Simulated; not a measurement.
HfSiO4 on the sites of CaPbI4 (No. 12): a relaxation of cell and atoms (r2SCAN+rVV10). It starts from the PBEsol minimum.

```yaml
crystal:
  lattice:
    - [5.4206581764, -1.4884670152, -0.003739274]
    - [5.4206581764, 1.4884670152, -0.003739274]
    - [-2.4955256823, 0.0, 4.5318257545]
  atoms:
    - { symbol: Hf, position: [0.5, 0.5, 0.5] }
    - { symbol: Si, position: [0.0, 0.0, 0.0] }
    - { symbol: O, position: [0.5987880535, 0.5987880535, 0.2375421178] }
    - { symbol: O, position: [0.0969832, 0.0969832, 0.8054963824] }
    - { symbol: O, position: [0.4012119465, 0.4012119465, 0.7624578822] }
    - { symbol: O, position: [0.9030168, 0.9030168, 0.1945036176] }
kpoints:
  mp_grid: { grid: [8, 8, 6] }
hamiltonian:
  xc: r2scan
  dispersion: rvv10
scf:
  occupations: { method: fermi_dirac, width: 0.03 }
relax:
  f_tol: 0.01
  cell: {}
  max_steps: 120
output:
  write_density: true
  write_potential: true
  elf: true
  volumetric_format: npy
```

The trajectory has 8 recorded frames, each with fractional positions and then forces in eV/Å along x, y and z. The last, and any step after a large change of cell, is solved on a basis re-selected at its cell; pressure is positive in compression.

Step 1: energy 0.0 meV/atom from step 1, largest force component 0.134 eV/Å, pressure -1.59 GPa; a = 5.621 Å, b = 5.621 Å, c = 5.173 Å, α = 117.76°, β = 117.76°, γ = 30.71°
```
Hf 0.5000 0.5000 0.5000     0.000   0.000   0.000
Si 0.0000 0.0000 0.0000     0.000   0.000   0.000
O  0.5988 0.5988 0.2375    -0.019   0.000  -0.076
O  0.0970 0.0970 0.8055    -0.134   0.000   0.079
O  0.4012 0.4012 0.7625     0.019   0.000   0.076
O  0.9030 0.9030 0.1945     0.134   0.000  -0.079
```

Step 2: energy -6.7 meV/atom from step 1, largest force component 0.139 eV/Å, pressure -0.47 GPa; a = 5.426 Å, b = 5.426 Å, c = 5.168 Å, α = 118.83°, β = 118.83°, γ = 31.81°
```
Hf 0.5000 0.5000 0.5000     0.000   0.000   0.000
Si 0.0000 0.0000 0.0000     0.000   0.000   0.000
O  0.6036 0.6036 0.2422     0.044   0.000  -0.046
O  0.1017 0.1017 0.8107    -0.139   0.000   0.067
O  0.3964 0.3964 0.7578    -0.044   0.000   0.046
O  0.8983 0.8983 0.1893     0.139   0.000  -0.067
```

Step 3: energy -7.8 meV/atom from step 1, largest force component 0.125 eV/Å, pressure +0.95 GPa; a = 5.233 Å, b = 5.233 Å, c = 5.181 Å, α = 119.93°, β = 119.93°, γ = 33.04°
```
Hf 0.5000 0.5000 0.5000     0.000   0.000   0.000
Si 0.0000 0.0000 0.0000     0.000   0.000   0.000
O  0.6086 0.6086 0.2460     0.125   0.000   0.040
O  0.1052 0.1052 0.8149    -0.044   0.000   0.033
O  0.3914 0.3914 0.7540    -0.125   0.000  -0.040
O  0.8948 0.8948 0.1851     0.044   0.000  -0.033
```

Step 4: energy -8.5 meV/atom from step 1, largest force component 0.020 eV/Å, pressure -0.16 GPa; a = 5.321 Å, b = 5.321 Å, c = 5.179 Å, α = 119.31°, β = 119.31°, γ = 32.49°
```
Hf 0.5000 0.5000 0.5000     0.000   0.000   0.000
Si 0.0000 0.0000 0.0000     0.000   0.000   0.000
O  0.6068 0.6068 0.2438    -0.020   0.000   0.007
O  0.1027 0.1027 0.8125     0.015   0.000  -0.005
O  0.3932 0.3932 0.7562     0.020   0.000  -0.007
O  0.8973 0.8973 0.1875    -0.015   0.000   0.005
```

Step 5: energy -8.6 meV/atom from step 1, largest force component 0.009 eV/Å, pressure -0.03 GPa; a = 5.302 Å, b = 5.302 Å, c = 5.176 Å, α = 119.30°, β = 119.30°, γ = 32.63°
```
Hf 0.5000 0.5000 0.5000     0.000   0.000   0.000
Si 0.0000 0.0000 0.0000     0.000   0.000   0.000
O  0.6071 0.6071 0.2439    -0.005   0.000   0.003
O  0.1032 0.1032 0.8125    -0.007   0.000   0.009
O  0.3929 0.3929 0.7561     0.005   0.000  -0.003
O  0.8968 0.8968 0.1875     0.007   0.000  -0.009
```

Step 6: energy -8.6 meV/atom from step 1, largest force component 0.004 eV/Å, pressure +0.03 GPa; a = 5.293 Å, b = 5.293 Å, c = 5.177 Å, α = 119.26°, β = 119.26°, γ = 32.68°
```
Hf 0.5000 0.5000 0.5000     0.000   0.000   0.000
Si 0.0000 0.0000 0.0000     0.000   0.000   0.000
O  0.6072 0.6072 0.2438     0.004   0.000  -0.002
O  0.1033 0.1033 0.8124     0.001   0.000  -0.002
O  0.3928 0.3928 0.7562    -0.004   0.000   0.002
O  0.8967 0.8967 0.1876    -0.001   0.000   0.002
```

Step 7: energy -8.6 meV/atom from step 1, largest force component 0.001 eV/Å, pressure 0.00 GPa; a = 5.292 Å, b = 5.292 Å, c = 5.177 Å, α = 119.21°, β = 119.21°, γ = 32.69°
```
Hf 0.5000 0.5000 0.5000     0.000   0.000   0.000
Si 0.0000 0.0000 0.0000     0.000   0.000   0.000
O  0.6072 0.6072 0.2436     0.000   0.000  -0.001
O  0.1032 0.1032 0.8122     0.000   0.000  -0.001
O  0.3928 0.3928 0.7564     0.000   0.000   0.001
O  0.8968 0.8968 0.1878     0.000   0.000   0.001
```

Step 8: energy -8.1 meV/atom from step 1, largest force component 0.001 eV/Å, pressure +0.04 GPa; a = 5.292 Å, b = 5.292 Å, c = 5.177 Å, α = 119.21°, β = 119.21°, γ = 32.69°
```
Hf 0.5000 0.5000 0.5000     0.000   0.000   0.000
Si 0.0000 0.0000 0.0000     0.000   0.000   0.000
O  0.6072 0.6072 0.2436     0.001   0.000   0.000
O  0.1032 0.1032 0.8122     0.001   0.000  -0.001
O  0.3928 0.3928 0.7564    -0.001   0.000   0.000
O  0.8968 0.8968 0.1878    -0.001   0.000   0.001
```

In 7 steps the volume changed by -7.8 %; between the first SCF and the last, each on a basis chosen for its cell, the energy fell by 8.1 meV an atom. At the end: it is monoclinic, C2/m (No. 12); a = 10.156 Å, b = 2.979 Å, c = 5.177 Å, β = 120.6° in the conventional setting, 11.24 Å³ an atom. Around Hf lie 6 O at 2.05–2.10 Å; around Si lie 6 O at 1.76–1.90 Å; around O lie 2 Si at 1.90 Å and 1 Hf at 2.10 Å; around O lie 1 Si at 1.76 Å and 2 Hf at 2.05 Å.

Command: `dft run input.yaml --threads 2 --pin off --max-ram 20275MiB --backend cpu --events-out ev --progress --plain --runs-dir out`. Wall time 2.1 min on 2 threads of AMD EPYC 7R13 Processor (Zen 3), on a shared host, load about 3.9 per core; peak host memory 1.3 GiB.

These are computed values for a spin-unpolarised cell that may be hypothetical; none is a measurement.
